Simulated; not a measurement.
All numbers below come from DFT PBE, scalar-relativistic, plane waves, PAW. All cells share a 420 eV cutoff and Γ-centred k meshes spaced about 0.3 Å⁻¹ or finer (0.25 for metals, 2π included). No spin polarisation.

A search over trial structures of Sn2Bi2O gave this relaxed cell.

```
CELL_PARAMETERS angstrom
4.92332 -2.57644 0.00000
4.92332 2.57644 0.00000
-3.00533 0.00000 6.75661
ATOMIC_POSITIONS crystal
Sn 0.20268 0.20268 0.56079
Sn 0.77400 0.77400 0.40961
Bi 0.36306 0.36306 0.00248
Bi 0.67710 0.67710 0.96982
O 0.99696 0.99696 0.55730
```

Question: Is this structure dynamically stable?

Answer: As far as tested, yes. The phonons on a 2×2×1 q mesh of the computed 5-atom cell show no imaginary mode. (Phonon run: 8×8×6 k mesh, Gaussian smearing of 0.10 eV.) The optical modes at Γ run from 23 to 632 cm⁻¹, and the highest mode on the mesh lies at 660 cm⁻¹. Sn on its first site is surrounded by 1 O at 2.02 Å, 1 Bi at 2.99 Å and 2 Sn at 3.00 Å; around Sn on its second site lie 1 O at 2.02 Å, 1 Bi at 2.99 Å and 2 Sn at 3.00 Å; Bi on its first site has 1 Sn at 2.99 Å and 3 Bi at 3.11–3.20 Å; around O lie 2 Sn at 2.02 Å; 1 more site not described.

Spin–orbit coupling, which can matter for Bi, is left out. Phonons of metals hang on the k mesh and the smearing.

Wall times, where recorded: PBE cell relaxation (5 atoms), 60 s on 4 threads; PBE phonon run, 13 min on 3 threads. They ran on AMD EPYC 9R45 (Zen 5). Launch command of the longer: `dft run input.yaml --threads 3 --pin off --max-ram 7680MiB --backend cpu --events-out ev --progress --plain --runs-dir out`. Each time covers all that its run computed. The hosts were shared with other jobs. The program was a development build.
